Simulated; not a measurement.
## Structure optimisation: platinum, hcp

The calculation used an electronic-structure code, DFT, revPBE, plane waves (420 eV) with PAW, scalar-relativistic. (PAW data from PBE, frozen cores regenerated.)

k-point mesh 13×13×7, Fermi-Dirac smearing 0.1 eV, no spin polarisation. Cell and atoms relax.

Starting structure:

```
Pt
1.0
     2.77405    0.00000    0.00000
    -1.38702    2.40239    0.00000
     0.00000    0.00000    4.53002
Pt
2
Cartesian
  0.0000 1.6016 1.1325
  1.3870 0.8008 3.3975
```

What cell does the relaxation end in?

P6_3/mmc with a = 2.778 Å, c = 4.779 Å (c/a = 1.720); 15.97 Å³ per atom against 15.09 at the start (5.8 %).

How much energy does the relaxation gain?

50.9 meV per atom.

Timing: the revPBE relaxation behind this (2 atoms in its input) took 4.5 s on 2 threads (processor not recorded). The program was a development build.
